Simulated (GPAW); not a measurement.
Crystal: CrTe.

```
Cr Te
1.0
     3.55919    0.00000    0.00000
     0.00000    3.55919    0.00000
     0.00000    0.00000    3.55919
Cr Te
1 1
Direct
  0.00000 0.00000 0.00000
  0.50000 0.50000 0.50000
```

The cell comes from a database or a generator and needn't be the stable form of this composition.

Base run:

```yaml
Program: GPAW 26.7.0
Functional: LDA
Potentials_or_basis: the program's PAW data sets (release 1.2.1) made for this functional
Cutoff: 600 eV
Basis: pw
k_mesh: 6 × 6 × 6
Occupations: fermi-dirac, width 0.05 eV
Spin: collinear spin, ferromagnetic start
Starting_moments: "[3.0, 0.0] μB"
Hubbard_terms: Cr d U = 2 eV
```

Its results: band gap on the k mesh none (metal or under the smearing width); pressure -4.6 GPa; net moment 4.07 μB per cell; site moments Cr +3.73; Te -0.19 μB.

Task: After a change of settings the same cell gave: band gap on the k mesh none (metal or under the smearing width); pressure -3.4 GPa; net moment 4.11 μB per cell; site moments Cr +3.81; Te -0.21 μB. Which change was it?
A. hubbard terms from Cr d U = 2 eV to none
B. hubbard terms from Cr d U = 2 eV to Cr d U = 3 eV
C. hubbard terms from Cr d U = 2 eV to Cr d U = 5 eV

Result: B.

Caveats: a cell with one magnetic atom can't hold antiferromagnetic order, which such compounds often take; the U is typed as a test and isn't derived for this compound.

Cost: 6 timed runs behind this (inputs of 2 atoms) took 42 to 44 s of wall time each (median 43 s), on one thread of Arm Neoverse V2. The hosts were shared, so the times are rough.
